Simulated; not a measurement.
An ordered 8-atom cell of Ga2SbAs on the zincblende lattice (Cm) at its r2SCAN geometry, run in a plane-wave code at 2 levels of theory. Spin-unpolarised throughout. Whether this structure exists isn't addressed.

The r2SCAN input:
```yaml
crystal:
  lattice:
    - [6.9069804923, -2.0892414383, -0.0054384207]
    - [6.9069804923, 2.0892414383, -0.0054384207]
    - [-1.2614075458, 0.0, 7.1170630017]
  atoms:
    - { symbol: As, position: [0.0010251549, 0.0010251549, 0.006941903] }
    - { symbol: Sb, position: [0.4989748727, 0.4989748727, 0.4958051193] }
    - { symbol: As, position: [0.7475808178, 0.7475808178, 0.2426828502] }
    - { symbol: Sb, position: [0.252059337, 0.252059337, 0.7550473896] }
    - { symbol: Ga, position: [0.4456065088, 0.4456065088, 0.8296889363] }
    - { symbol: Ga, position: [0.9295220694, 0.9295220694, 0.2974719178] }
    - { symbol: Ga, position: [0.1825224638, 0.1825224638, 0.0747130111] }
    - { symbol: Ga, position: [0.6927087757, 0.6927087757, 0.5476488728] }
kpoints:
  mp_grid: { grid: [6, 6, 4] }
  band_path:
    path:
      - [0.0, 0.0, 0.0]
      - [-0.273599056, 0.273599056, 0.0]
      - [0.273599056, 0.726400944, 0.0]
      - [0.5, 0.5, 0.0]
      - [0.5, 0.5, -0.5]
      - [0.2656930133, 0.7343069867, -0.5]
      - [-0.2656930133, 0.2656930133, -0.5]
      - [0.0, 0.0, -0.5]
      - [0.0, 0.5, -0.5]
      - [0.05, 0.05, -0.05]
    npoints: 1
hamiltonian:
  xc: r2scan
scf:
  occupations: { method: fermi_dirac, width: 0.02 }
  n_extra_bands: 6
output:
  forces: true
  stress: true
  eigenvalues: true
```

Main results, then, where recorded, the levels near the gap in eV from the Fermi energy (columns number the bands from 0), one row a point of the path (Γ, C, C₂, Y₂, M₂, D, D₂, A, L₂, Γ–M₂ (0.10)):
```
Crystal: 8 atoms, lattice volume = 205.375 Å³
Symmetry: 2 space group operations
Space group: Cm (ITA 8)
```
```
Basis set: ecut = 500 eV, 5195 PW (Γ)
k-points: 47 of 144 (time reversal used)
SCF converged after 8 iterations
Free energy (F): -37891.028617 eV
Fermi energy:    7.982199 eV
--- Forces (eV/Å), atoms counted from 1 ---
  atom   1  As    -0.00030      0.00000    -0.00156
  atom   2  Sb      0.00054      0.00000      0.00040
  atom   3  As    -0.00102      0.00000    -0.00239
  atom   4  Sb    -0.00090      0.00000      0.00174
  atom   5  Ga    -0.00011      0.00000      0.00066
  atom   6  Ga    -0.00127      0.00000      0.00036
  atom   7  Ga      0.00261      0.00000      0.00047
  atom   8  Ga      0.00043      0.00000      0.00032
--- Stress (GPa, compression-positive) ---
       -0.006729       0.000000      -0.003303
        0.000000      -0.010064       0.000000
       -0.003303       0.000000      -0.006307
  P = ⅓ Tr σ = -0.0077 GPa (-0.077 kbar)
```
```tsv
band_52	band_53	band_54	band_55	band_56	band_57	band_58
-1.284	-0.359	-0.349	-0.203	0.203	0.531	1.884
-3.286	-2.437	-2.337	-1.691	1.845	1.911	2.248
-3.286	-2.437	-2.337	-1.691	1.845	1.911	2.248
-1.064	-1.007	-0.933	-0.680	0.380	0.774	1.197
-2.327	-2.199	-1.319	-0.631	1.415	1.448	1.955
-2.740	-2.525	-1.938	-1.642	1.275	1.406	1.699
-2.740	-2.525	-1.938	-1.642	1.275	1.406	1.699
-1.714	-1.448	-1.350	-1.081	1.546	1.797	2.320
-2.445	-2.339	-1.495	-1.443	0.643	1.162	1.290
-1.296	-0.654	-0.385	-0.210	0.442	0.600	1.861
```

With r2SCAN the gap is 0.41 eV and direct, at Γ.

Question: In the first input these blocks are replaced (the band path and keys that only write files left aside):
```yaml
kpoints:
  mp_grid: { grid: [4, 4, 2] }
hamiltonian:
  xc: hse06
```
What comes out?

Answer:
```
Basis set: ecut = 420 eV, 3989 PW (Γ)
k-points: 14 of 32 (time reversal used)
Exchange kernel: α = 0.2500, screened, ω = 0.2079 Å⁻¹, Wigner–Seitz truncation, v(0) = 1035.7783 eV·Å³, q-mesh 4×4×2
hybrid outer 1: dexx = +5.030e-2 eV, tail = 2.73e-4 eV
hybrid outer 2: dexx = +5.480e-6 eV, tail = 1.19e-7 eV, Δε = 3.41e-3 eV, ΔF = 5.42e-3 eV/Å
hybrid outer 3: dexx = +7.232e-9 eV, tail = 7.36e-9 eV, Δε = 8.04e-5 eV, ΔF = 7.33e-5 eV/Å
hybrid SCF converged: 3 outer / 15 inner (+13 warm-up)
Free energy (F): -37828.217028 eV
Fermi energy:    8.014100 eV
--- Forces (eV/Å), atoms counted from 1 ---
  atom   1  As      0.01241      0.00000      0.01447
  atom   2  Sb      0.01156      0.00000      0.04501
  atom   3  As      0.01507      0.00000      0.00574
  atom   4  Sb      0.01074      0.00000      0.04720
  atom   5  Ga    -0.02541      0.00000    -0.05405
  atom   6  Ga    -0.00280      0.00000    -0.00838
  atom   7  Ga      0.00232      0.00000    -0.04438
  atom   8  Ga    -0.02389      0.00000    -0.00563
--- Stress (GPa, compression-positive) ---
        0.130524       0.000000       0.051633
        0.000000       0.749732       0.000000
        0.051634       0.000000       0.004541
  P = ⅓ Tr σ = 0.2949 GPa (2.949 kbar)
```
```tsv
band_52	band_53	band_54	band_55	band_56	band_57	band_58
-1.515	-0.535	-0.526	-0.396	0.396	0.713	2.057
-3.595	-2.704	-2.594	-1.910	2.012	2.077	2.456
-3.595	-2.704	-2.594	-1.910	2.012	2.077	2.456
-1.266	-1.208	-1.145	-0.885	0.553	0.953	1.336
-2.563	-2.471	-1.551	-0.835	1.600	1.668	2.140
-3.018	-2.771	-2.183	-1.860	1.414	1.544	1.887
-3.018	-2.771	-2.183	-1.860	1.414	1.544	1.887
-1.935	-1.683	-1.527	-1.302	1.759	2.011	2.546
-2.717	-2.597	-1.714	-1.654	0.809	1.309	1.389
-1.527	-0.793	-0.561	-0.403	0.598	0.781	2.029
```
With HSE06 the gap is 0.79 eV and direct, at Γ. The mean pressure at these positions is +0.3 GPa, compression counted positive. (The program warns that its thresholds are loose for a hybrid's stress.)

The hybrids run on coarser meshes, which limits their stresses and small splittings of levels.

Totals of different functionals can't be compared.

Spin-orbit coupling is left out, which matters wherever the heavy atoms make up the band edges.

The meshes of the hybrids are coarse, so their gaps aren't converged to the digits shown.

Time and hardware: 5 timed runs behind this (inputs of 8 atoms) took 47 s to 3.8 min of wall time each (median 2.3 min), on 2 threads of AMD EPYC 7R13 (Zen 3), plus one NVIDIA H100 GPU for one of the runs. For example: r2SCAN single point, 54 s on 2 threads; HSE06 single point, 2.8 min on one NVIDIA H100 GPU, with 2 threads; r2SCAN relaxation, 3.8 min on 2 threads. Launch command of the longest: `dft run input.yaml --threads 2 --pin off --max-ram 29491MiB --backend cpu --events-out ev --progress --plain --runs-dir out`. This isn't a like-for-like benchmark. The hosts were shared with other jobs. The program was a development build.
